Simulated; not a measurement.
Method: DFT PBE, scalar-relativistic, plane waves, PAW. Settings: cutoff 420 eV, Γ-centred meshes spaced at most about 0.3 Å⁻¹, and about 0.25 Å⁻¹ or finer for metals (2π included), Gaussian smearing. No spin polarisation.

These are static total energies at zero pressure.

Question: Order these relaxed structures of TaC6N by energy, lowest first, with the energy over the lowest of them.
1.

```xyz
8
Lattice="2.6052 0.0000 0.0000 -1.2995 2.2580 0.0000 -0.9411 -0.7902 15.7131" Properties=species:S:1:pos:R:3 pbc="T T T"
Ta   -0.2151    1.2355   15.6280
C    -0.2262    1.2419   13.2679
C     1.0747    0.4895   13.3373
C    -0.4743    0.9433    9.0189
C    -1.7759    1.6960    9.0185
C     0.9283    1.9366    4.6952
C     0.9264    0.4311    4.6954
N    -0.5547    1.2596    1.1736
```

2.

```xyz
8
Lattice="4.2963 0.0000 0.0000 -2.1481 3.7207 0.0000 0.0000 0.0000 6.6270" Properties=species:S:1:pos:R:3 pbc="T T T"
Ta    0.0000    0.0000    2.0448
C     1.4333    2.4826    6.6238
C    -1.4333    2.4826    6.6238
C     1.4296    0.0000    6.6238
C     0.7148    1.2380    6.6238
C    -0.7148    1.2380    6.6238
C     2.8667    0.0000    6.6238
N     0.0000    0.0000    3.7731
```

3.

```xyz
16
Lattice="2.5923 0.0000 0.0000 -1.2961 2.2450 0.0000 0.0000 0.0000 33.5406" Properties=species:S:1:pos:R:3 pbc="T T T"
Ta    1.2961    0.7483   32.1517
Ta    0.0000    1.4966    1.3890
C     0.0000    0.0000   18.8722
C     1.2961    0.7483   18.8725
C     1.2961    0.7483   23.0813
C     0.0000    1.4966   23.0813
C     0.0000    0.0000   14.6684
C     0.0000    1.4966   14.6681
C     0.0000    1.4966   10.4593
C     1.2961    0.7483   10.4593
C     0.0000    0.0000    6.1488
C     0.0000    1.4966    6.1493
C     0.0000    0.0000   27.3918
C     1.2961    0.7483   27.3914
N     0.0000    0.0000   30.8799
N     0.0000    0.0000    2.6607
```

Answer: 3 (0 meV/atom), 1 (42 meV/atom), 2 (155 meV/atom). Forms: cell 3 P-3m1; cell 1 P1; cell 2 P6mm. Counting C or N atoms around Ta (for each partner element, those within 1.25 times its shortest distance or 1.15 times the sum of covalent radii, where it is the nearest in units of that sum or under 1.3; a plus sign parts groups by distance over the sum of covalent radii): cell 3 has Ta 3; cell 1 has Ta 3+1+3; cell 2 has Ta 1+6. Cell 3 holds C–C nets (shortest 1.50 Å); cell 1 holds C–C nets (shortest 1.50 Å); cell 2 holds C–C nets (shortest 1.43 Å). Origin: cell 1, invented, then shaken at random and relaxed again; cell 2 and cell 3, invented. Even the lowest of the cells shown lies +0.46 eV/atom against the elements.

Weakly bound directions are ill-defined at this level, which has no dispersion term (P-3m1, P1, P6mm), and this can change margins and order among such cells. Spin–orbit coupling, which can matter for Ta, is left out. Cells relaxed within their symmetry can be saddle points. Some candidate types were left out of the draw beforehand, so a known form may be missing.
